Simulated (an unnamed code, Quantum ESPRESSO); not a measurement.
# Mode couplings of CdAg in the L10 ordering in a second program

What λ does ph.x give for CdAg in the L10 ordering, and how does it hang on the broadening? The first relaxation steps of the session are not shown, so no cell shown is the starting entry, unless a step says so.

Program: the unnamed code and Quantum ESPRESSO 7.5. Level of theory: DFT PBE, scalar-relativistic, plane waves, PAW, in the first sound run; inputs show where later runs differ. Results are calculated unless marked as measured.

The structure was built from a prototype and need not be the compound's stable phase.

### 1. The cell after earlier relaxation steps

Symmetry: P4/mmm, No. 123, tetragonal system. The conventional cell has a = 3.162 Å, b = 3.162 Å, c = 3.888 Å, α = 90.00°, β = 90.00°, γ = 90.00°. Ag has 8 Cd at 2.96 Å and 4 Ag at 3.16 Å nearest. Cd has 8 Ag at 2.96 Å and 4 Cd at 3.16 Å nearest. Farther neighbours are not listed.

### 2. Tight relaxation

Residual forces and stress shift phonon frequencies, so the cell is relaxed again, with tight thresholds and the mesh and smearing of this input. Earlier relaxation steps are not shown.

File input.yaml:

```yaml
crystal:
  lattice:
    - [3.1621911999, 0.0, 0.0]
    - [0.0, 3.1621911999, 0.0]
    - [0.0, 0.0, 3.8875979441]
  atoms:
    - { symbol: Ag, position: [0.0, 0.0, 0.0] }
    - { symbol: Cd, position: [0.5, 0.5, 0.5] }
kpoints:
  mp_grid: { grid: [10, 10, 8] }
hamiltonian:
  xc: pbe
scf:
  occupations: { method: methfessel_paxton, width: 0.2 }
output:
  forces: true
  stress: true
  eigenvalues: true
relax:
  adjacent_minimum: "off"
  f_tol: 0.001
  max_steps: 60
  cell: { stress_tol: 0.01 }
```

Launch:

```
> dft run input.yaml --threads 4 --pin off --max-ram 8192MiB --backend cpu --events-out ev --progress --plain --runs-dir out
```

Numbers of over 12 decimals in the logs are rounded to 6 here.

The program printed:

```text
[the first part of the log is left out]
  E_hartree    = 2382.434203
  E_xc         = -361.973093
  E_vxc        = -457.052263  (∫ρ·V_xc dr)
  E_paw        = -7983.877838  (= ΣΔE_a)
  E_vpaw       = -949.414117  (= ΣTr[D̂ρ^β])
  E_aug_tail   = 0.000339  (compensation charges beyond the density's cutoff)
  E_ewald      = -5883.954945
  E_smearing   = -0.000265  (= −TS)
  E_closure    = -0.000000  (closes the sum)
  Σ components = -15845.137217   (vs F -15845.137217, Δ=0.00e0)
--- Forces (eV/Å), atoms counted from 1 ---
  atom   1  Ag     0.00000000     0.00000000     0.00000000
  atom   2  Cd     0.00000000     0.00000000     0.00000000
  max |Σ_I F_I| component: 7.89e-30 eV/Å
--- Stress (GPa, compression-positive) ---
       -0.000017       0.000000       0.000000
        0.000000      -0.000017      -0.000000
        0.000000      -0.000000       0.000688
  P = ⅓ Tr σ = 0.0002 GPa (0.002 kbar)
--- Band table (eV; the first three rows and the last of 105) ---
  k-point 0: bands = ["-87.0951", "-76.5488", "-48.1407", "-48.1407", "-48.1403", "-40.0461", "-39.9987", "-39.9987", "6.3540", "6.5054", "7.0973", "7.0973", "7.3125", "7.3504", "10.4635", "10.7612", "11.5678", "11.5678", "11.7336", "17.5225", "21.7675", "22.6379", "22.6379", "27.8654"]
  k-point 1: bands = ["-87.0951", "-76.5488", "-48.1407", "-48.1407", "-48.1404", "-40.0463", "-39.9987", "-39.9987", "6.3669", "6.5374", "7.1025", "7.1025", "7.3171", "7.5346", "10.4435", "10.7455", "11.5151", "11.5151", "11.7255", "16.3113", "22.9293", "22.9293", "23.2626", "27.8685"]
  k-point 2: bands = ["-87.0951", "-76.5488", "-48.1406", "-48.1406", "-48.1406", "-40.0470", "-39.9987", "-39.9987", "6.3984", "6.6148", "7.1153", "7.1153", "7.3283", "8.0788", "10.3946", "10.6918", "11.3909", "11.3909", "11.7058", "14.3596", "23.7632", "23.7632", "26.0807", "27.9165"]
  k-point 104: bands = ["-87.0936", "-76.5460", "-48.1556", "-48.1556", "-48.1385", "-40.0433", "-40.0247", "-40.0247", "6.5212", "6.7203", "6.7203", "7.3589", "7.6445", "10.1149", "10.3300", "10.3300", "11.6131", "12.1321", "18.3031", "19.3975", "19.3975", "19.7057", "19.7057", "20.3296"]
--- Relaxed structure (3 steps of the walk, 3 accepted, 1 SCFs on fresh bases) ---
  F+E_penalty+E_count = -15845.13721701 eV   max|allowed force component| = 2.367e-30 eV/Å   (the final SCF, on the basis selected at the relaxed cell)
  cell:  # Å, volume = 38.8631 Å³
    - [3.161780, 0, 0]
    - [0, 3.161780, 0]
    - [0, 0, 3.887537]
  atoms:
    - { symbol: Ag, position: [0, 0, 0] }
    - { symbol: Cd, position: [0.5, 0.5, 0.5] }
```

Elapsed: 5.1 s, on 4 threads of Arm Neoverse V1, shared host; peak memory 0.4 GiB; 18 s of CPU time.

Little changed from the start: no atom moved by 0.005 Å and no cell edge by 0.1 %.

This step gave:

* pressure: 2.18e-4 GPa
* volume per atom: 19.43 Å³
* metallic on mesh: yes
* gap on the k-mesh: 0 eV

The largest force is now zero by symmetry and the largest stress component 6.9e-4 GPa.

### 3. Second program, ground state

ph.x needs a tightly converged ground state on the same k mesh; the cell is that of the step before.

This step: DFT PBE, scalar-relativistic, plane waves, GBRV ultrasoft pseudopotentials (Quantum ESPRESSO 7.5).

File pw.in:

```
&CONTROL
  calculation = 'scf'
  prefix      = 'x'
  outdir      = './tmp'
  pseudo_dir  = './pseudo'
  tprnfor     = .true.
  tstress     = .true.
/
&SYSTEM
  ibrav       = 6
  celldm(1)   = 5.97489836
  celldm(3)   = 1.22954063
  nat         = 2
  ntyp        = 2
  ecutwfc     = 45.0
  ecutrho     = 360.0
  occupations = 'smearing'
  smearing    = 'gaussian'
  degauss     = 0.01469973
  nbnd        = 26
/
&ELECTRONS
  conv_thr    = 1.0d-11
  mixing_beta = 0.5
/
ATOMIC_SPECIES
 Ag    107.8682  Ag.upf
 Cd    112.4140  Cd.upf
ATOMIC_POSITIONS crystal
 Ag     0.000000000   0.000000000   0.000000000
 Cd     0.500000000   0.500000000   0.500000000
K_POINTS automatic
 6 6 6 0 0 0
```

Launch:

```
> OMP_NUM_THREADS=1 mpirun -n 4 pw.x -nk 4 -in pw.in > pw.x.log
```

The program printed:

```text
Program PWSCF v.7.5

     This program is part of the open-source Quantum ESPRESSO suite
     for quantum simulation of materials; please cite
         "P. Giannozzi et al., J. Phys.:Condens. Matter 21 395502 (2009);
         "P. Giannozzi et al., J. Phys.:Condens. Matter 29 465901 (2017);
         "P. Giannozzi et al., J. Chem. Phys. 152 154105 (2020);
     in publications or presentations arising from this work. More details at

     G-vector sticks info
     --------------------
     sticks:   dense  smooth     PW     G-vecs:    dense   smooth      PW
     Sum        1033     509    161                30189    10715    1921

     Using Slab Decomposition

     bravais-lattice index     =            6
     lattice parameter (alat)  =       5.9749  a.u.
     unit-cell volume          =     262.2614 (a.u.)^3
     number of atoms/cell      =            2
     number of atomic types    =            2
     number of electrons       =        31.00
     number of Kohn-Sham states=           26
     kinetic-energy cutoff     =      45.0000  Ry
     charge density cutoff     =     360.0000  Ry
     scf convergence threshold =      1.0E-11
     mixing beta               =       0.5000
     number of iterations used =            8  plain     mixing
     Exchange-correlation= SLA  PW   PBE  PBE
                           (   1   4   3   4   0   0   0)

     celldm(1)=   5.974898  celldm(2)=   0.000000  celldm(3)=   1.229541
     celldm(4)=   0.000000  celldm(5)=   0.000000  celldm(6)=   0.000000

     crystal axes: (cart. coord. in units of alat)
               a(1) = (   1.000000   0.000000   0.000000 )
               a(2) = (   0.000000   1.000000   0.000000 )
               a(3) = (   0.000000   0.000000   1.229541 )

     reciprocal axes: (cart. coord. in units 2 pi/alat)
               b(1) = (  1.000000  0.000000  0.000000 )
               b(2) = (  0.000000  1.000000  0.000000 )
               b(3) = (  0.000000  0.000000  0.813312 )

     PseudoPot. # 1 for Ag read from file:
     ./pseudo/Ag.upf
     Pseudo is Ultrasoft + core correction, Zval = 19.0
     Using radial grid of  887 points,  6 beta functions with:
                l(1) =   0
                l(2) =   0
                l(3) =   1
                l(4) =   1
                l(5) =   2
                l(6) =   2
     Q(r) pseudized with  6 coefficients,  rinner =    1.300   1.300   1.300
                                                       1.300   1.300

     PseudoPot. # 2 for Cd read from file:
     ./pseudo/Cd.upf
     Pseudo is Ultrasoft + core correction, Zval = 12.0
     Using radial grid of  889 points,  6 beta functions with:
                l(1) =   0
                l(2) =   0
                l(3) =   1
                l(4) =   1
                l(5) =   2
                l(6) =   2
     Q(r) pseudized with  6 coefficients,  rinner =    1.000   1.000   1.000
                                                       1.000   1.000

     atomic species   valence    mass     pseudopotential
     Ag               19.00   107.86820     Ag( 1.00)
     Cd               12.00   112.41400     Cd( 1.00)

     16 Sym. Ops., with inversion, found

   Cartesian axes

     site n.     atom                  positions (alat units)
         1        Ag     tau(   1) = (   0.0000000   0.0000000   0.0000000  )
         2        Cd     tau(   2) = (   0.5000000   0.5000000   0.6147703  )

     number of k points=    40  Gaussian smearing, width (Ry)=  0.0147
                       cart. coord. in units 2pi/alat
        k(    1) = (   0.0000000   0.0000000   0.0000000), wk =   0.0092593
        k(    2) = (   0.0000000   0.0000000   0.1355520), wk =   0.0185185
        k(    3) = (   0.0000000   0.0000000   0.2711040), wk =   0.0185185
        k(    4) = (   0.0000000   0.0000000  -0.4066559), wk =   0.0092593
        k(    5) = (   0.0000000   0.1666667   0.0000000), wk =   0.0370370
        k(    6) = (   0.0000000   0.1666667   0.1355520), wk =   0.0740741
        k(    7) = (   0.0000000   0.1666667   0.2711040), wk =   0.0740741
        k(    8) = (   0.0000000   0.1666667  -0.4066559), wk =   0.0370370
        k(    9) = (   0.0000000   0.3333333   0.0000000), wk =   0.0370370
        k(   10) = (   0.0000000   0.3333333   0.1355520), wk =   0.0740741
        k(   11) = (   0.0000000   0.3333333   0.2711040), wk =   0.0740741
        k(   12) = (   0.0000000   0.3333333  -0.4066559), wk =   0.0370370
        k(   13) = (   0.0000000  -0.5000000   0.0000000), wk =   0.0185185
        k(   14) = (   0.0000000  -0.5000000   0.1355520), wk =   0.0370370
        k(   15) = (   0.0000000  -0.5000000   0.2711040), wk =   0.0370370
        k(   16) = (   0.0000000  -0.5000000  -0.4066559), wk =   0.0185185
[...]
k(   33) = (   0.3333333  -0.5000000   0.0000000), wk =   0.0370370
        k(   34) = (   0.3333333  -0.5000000   0.1355520), wk =   0.0740741
        k(   35) = (   0.3333333  -0.5000000   0.2711040), wk =   0.0740741
        k(   36) = (   0.3333333  -0.5000000  -0.4066559), wk =   0.0370370
        k(   37) = (  -0.5000000  -0.5000000   0.0000000), wk =   0.0092593
        k(   38) = (  -0.5000000  -0.5000000   0.1355520), wk =   0.0185185
        k(   39) = (  -0.5000000  -0.5000000   0.2711040), wk =   0.0185185
        k(   40) = (  -0.5000000  -0.5000000  -0.4066559), wk =   0.0092593

     Dense  grid:    30189 G-vectors     FFT dimensions: (  40,  40,  45)

     Smooth grid:    10715 G-vectors     FFT dimensions: (  25,  25,  32)

     Initial potential from superposition of free atoms

     starting charge      29.9999, renormalised to      31.0000

     negative rho (up, down):  2.250E-02 0.000E+00
     Starting wfcs are   22 randomized atomic wfcs +    4 random wfcs

     Self-consistent Calculation

     iteration #  1     ecut=    45.00 Ry     beta= 0.50
     Davidson diagonalization with overlap
     ethr =  1.00E-02,  avg # of iterations =  5.0

     negative rho (up, down):  2.233E-02 0.000E+00

     total energy              =    -408.71671188 Ry
     estimated scf accuracy    <       3.44226450 Ry

     iteration #  2     ecut=    45.00 Ry     beta= 0.50
     Davidson diagonalization with overlap
     ethr =  1.00E-02,  avg # of iterations =  2.0

     negative rho (up, down):  2.182E-02 0.000E+00

     total energy              =    -410.13898322 Ry
     estimated scf accuracy    <       1.91689412 Ry

     iteration #  3     ecut=    45.00 Ry     beta= 0.50
     Davidson diagonalization with overlap
     ethr =  6.18E-03,  avg # of iterations =  2.0

[...]
iteration # 10     ecut=    45.00 Ry     beta= 0.50
     Davidson diagonalization with overlap
     ethr =  1.80E-11,  avg # of iterations =  4.6

     negative rho (up, down):  2.222E-02 0.000E+00

     total energy              =    -410.35690953 Ry
     estimated scf accuracy    <          2.3E-10 Ry

     iteration # 11     ecut=    45.00 Ry     beta= 0.50
     Davidson diagonalization with overlap
     ethr =  7.50E-13,  avg # of iterations =  2.3

     negative rho (up, down):  2.222E-02 0.000E+00

     total energy              =    -410.35690953 Ry
     estimated scf accuracy    <          1.9E-10 Ry

     iteration # 12     ecut=    45.00 Ry     beta= 0.50
     Davidson diagonalization with overlap
     ethr =  6.14E-13,  avg # of iterations =  2.0

     negative rho (up, down):  2.222E-02 0.000E+00

     End of self-consistent calculation

          k = 0.0000 0.0000 0.0000 (  1327 PWs)   bands (ev):

   -78.2509 -41.7395 -41.6946 -41.6946   4.7002   4.8592   5.4531   5.4531
     5.6603   5.6760   8.7991   9.1020   9.9073   9.9073  10.0715  15.8581
    20.1283  21.0021  21.0021  26.2406  26.4012  29.0831  31.1007  31.1007
    31.9391  35.2143

          k = 0.0000 0.0000 0.1356 (  1340 PWs)   bands (ev):

   -78.2509 -41.7402 -41.6946 -41.6946   4.7223   4.9132   5.4622   5.4622
     5.6684   6.0030   8.7644   9.0728   9.8162   9.8162  10.0573  13.9976
    21.5178  21.5178  22.4995  26.2561  26.4230  28.7030  30.0223  30.0223
    30.3508  35.2793

          k = 0.0000 0.0000 0.2711 (  1344 PWs)   bands (ev):

   -78.2509 -41.7413 -41.6946 -41.6946   4.7675   5.0227   5.4811   5.4811
     5.6845   6.9495   8.6937   8.9498   9.6413   9.6413  10.0289  11.5033
    22.9422  22.9422  26.4063  26.4816  26.5983  27.6439  27.6439  28.0956
    28.4009  36.1160

          k = 0.0000 0.0000-0.4067 (  1336 PWs)   bands (ev):

   -78.2509 -41.7416 -41.6945 -41.6945   4.7907   5.0787   5.4910   5.4910
     5.6927   8.1395   8.4184   8.6578   9.5570   9.5570  10.0146  10.2456
    24.6666  24.6666  25.5333  25.5333  26.5233  26.7426  27.3826  27.8305
    31.1933  31.2847

          k = 0.0000 0.1667 0.0000 (  1331 PWs)   bands (ev):

   -78.2505 -41.7391 -41.7018 -41.6941   4.7971   4.9949   5.3734   5.4854
     5.5919   6.1339   8.8880   9.1813   9.6037   9.8740   9.9178  16.7421
    18.0332  20.4477  21.7499  26.3715  28.3672  28.5999  29.7244  30.9679
    31.8241  32.5976

          k = 0.0000 0.1667 0.1356 (  1338 PWs)   bands (ev):

   -78.2505 -41.7396 -41.7018 -41.6942   4.8143   5.0528   5.3319   5.4757
[...]
31.4989  33.4273

          k = 0.0000 0.1667 0.2711 (  1349 PWs)   bands (ev):

[...]
32.4564  34.0226

          k = 0.0000 0.1667-0.4067 (  1340 PWs)   bands (ev):

[...]
32.0485  32.2347

          k = 0.0000 0.3333 0.0000 (  1337 PWs)   bands (ev):

[...]
32.3636  34.0451

          k = 0.0000 0.3333 0.1356 (  1337 PWs)   bands (ev):

[...]
32.5603  32.6544

          k = 0.0000 0.3333 0.2711 (  1338 PWs)   bands (ev):

[...]
32.2580  33.2903

          k = 0.0000 0.3333-0.4067 (  1350 PWs)   bands (ev):

[...]
32.9728  33.1433

          k = 0.0000-0.5000 0.0000 (  1340 PWs)   bands (ev):

[...]
34.7907  35.2405

          k = 0.0000-0.5000 0.1356 (  1334 PWs)   bands (ev):

[...]
33.9723  34.4547

          k = 0.0000-0.5000 0.2711 (  1346 PWs)   bands (ev):

[...]
k = 0.0000-0.5000-0.4067 (  1344 PWs)   bands (ev):

[...]
k = 0.1667 0.1667 0.0000 (  1335 PWs)   bands (ev):

[...]
k = 0.1667 0.1667 0.1356 (  1337 PWs)   bands (ev):

[...]
k = 0.1667 0.1667 0.2711 (  1342 PWs)   bands (ev):

[...]
k = 0.1667 0.1667-0.4067 (  1338 PWs)   bands (ev):

[...]
k = 0.1667 0.3333 0.0000 (  1340 PWs)   bands (ev):

[...]
k = 0.1667 0.3333 0.1356 (  1336 PWs)   bands (ev):

[...]
k = 0.1667 0.3333 0.2711 (  1335 PWs)   bands (ev):

[...]
k = 0.1667 0.3333-0.4067 (  1342 PWs)   bands (ev):

[...]
k = 0.1667-0.5000 0.0000 (  1334 PWs)   bands (ev):

[...]
k = 0.1667-0.5000 0.1356 (  1332 PWs)   bands (ev):

[...]
k = 0.1667-0.5000 0.2711 (  1340 PWs)   bands (ev):

[...]
k = 0.1667-0.5000-0.4067 (  1344 PWs)   bands (ev):

[...]
k = 0.3333 0.3333 0.0000 (  1335 PWs)   bands (ev):

[...]
k = 0.3333 0.3333 0.1356 (  1335 PWs)   bands (ev):

[...]
k = 0.3333 0.3333 0.2711 (  1330 PWs)   bands (ev):

[...]
k = 0.3333 0.3333-0.4067 (  1334 PWs)   bands (ev):

[...]
k = 0.3333-0.5000 0.0000 (  1328 PWs)   bands (ev):

[...]
29.9908  30.6517

          k = 0.3333-0.5000 0.1356 (  1330 PWs)   bands (ev):

[...]
32.7098  33.4711

          k = 0.3333-0.5000 0.2711 (  1328 PWs)   bands (ev):

[...]
36.1846  36.9666

          k = 0.3333-0.5000-0.4067 (  1332 PWs)   bands (ev):

[...]
36.4635  36.5244

          k =-0.5000-0.5000 0.0000 (  1308 PWs)   bands (ev):

[...]
28.7707  29.5155

          k =-0.5000-0.5000 0.1356 (  1328 PWs)   bands (ev):

[...]
5.9925   8.5760   9.3532   9.3532   9.7878  10.4625  14.2618  14.2618
    16.5188  17.3596  21.6784  22.4081  22.4081  22.5990  30.1665  30.1665
    30.4782  31.5770

          k =-0.5000-0.5000 0.2711 (  1316 PWs)   bands (ev):

   -78.2480 -41.7363 -41.7204 -41.7204   4.8203   5.0518   5.0518   5.5968
     5.9934   8.4981   8.8659   8.8659   9.8917  10.4644  15.8527  15.8527
    16.5849  17.8081  20.0643  20.1871  20.1871  20.4126  32.9726  32.9726
    34.0963  35.3120

          k =-0.5000-0.5000-0.4067 (  1376 PWs)   bands (ev):

   -78.2480 -41.7372 -41.7208 -41.7208   4.8671   5.0758   5.0758   5.7188
     5.9938   8.4504   8.6605   8.6605   9.9474  10.4652  16.6427  17.7194
    17.7194  18.0965  18.0965  18.6752  18.8733  19.4024  36.3134  36.3134
    36.4736  36.4736

     the Fermi energy is    14.2435 ev

!    total energy              =    -410.35690953 Ry
     estimated scf accuracy    <          8.2E-13 Ry
     smearing contrib. (-TS)   =      -0.00137991 Ry
     internal energy E=F+TS    =    -410.35552962 Ry

     The total energy is F=E-TS. E is the sum of the following terms:
     one-electron contribution =    -164.11100482 Ry
     hartree contribution      =     102.72281213 Ry
     xc contribution           =     -68.35489709 Ry
     ewald contribution        =    -280.61243984 Ry

     convergence has been achieved in  12 iterations

     negative rho (up, down):  2.222E-02 0.000E+00

     Forces acting on atoms (cartesian axes, Ry/au):

     atom    1 type  1   force =     0.00000000    0.00000000    0.00000000
     atom    2 type  2   force =     0.00000000    0.00000000    0.00000000

     Total force =     0.000000     Total SCF correction =     0.000000

     Computing stress (Cartesian axis) and pressure

     negative rho (up, down):  2.222E-02 0.000E+00
          total   stress  (Ry/bohr**3)                   (kbar)     P=       -5.23
  -0.00010383   0.00000000   0.00000000          -15.27        0.00        0.00
   0.00000000  -0.00010383   0.00000000            0.00      -15.27        0.00
   0.00000000   0.00000000   0.00010102            0.00        0.00       14.86

     Writing all to output data dir ./tmp/x.save/ :
     XML data file, charge density, pseudopotentials, collected wavefunctions

   JOB DONE.
```

Hardware: 4 MPI ranks.

This step gave:

```yaml
pressure: -0.5227 GPa
```

With these potentials, mesh and smearing the cell is at -0.52 GPa.

(Continued in part 2 of 5.)

[Logs are printed without paths, hosts, clocks, repeated set-up lines and the standing remarks that a program may print on its own settings, such as how far it seeks lower states.]

[Hosts, paths, dates, database ids (printed as entryN), source tags and the programs' standing remarks are cut or masked in the printed files.]
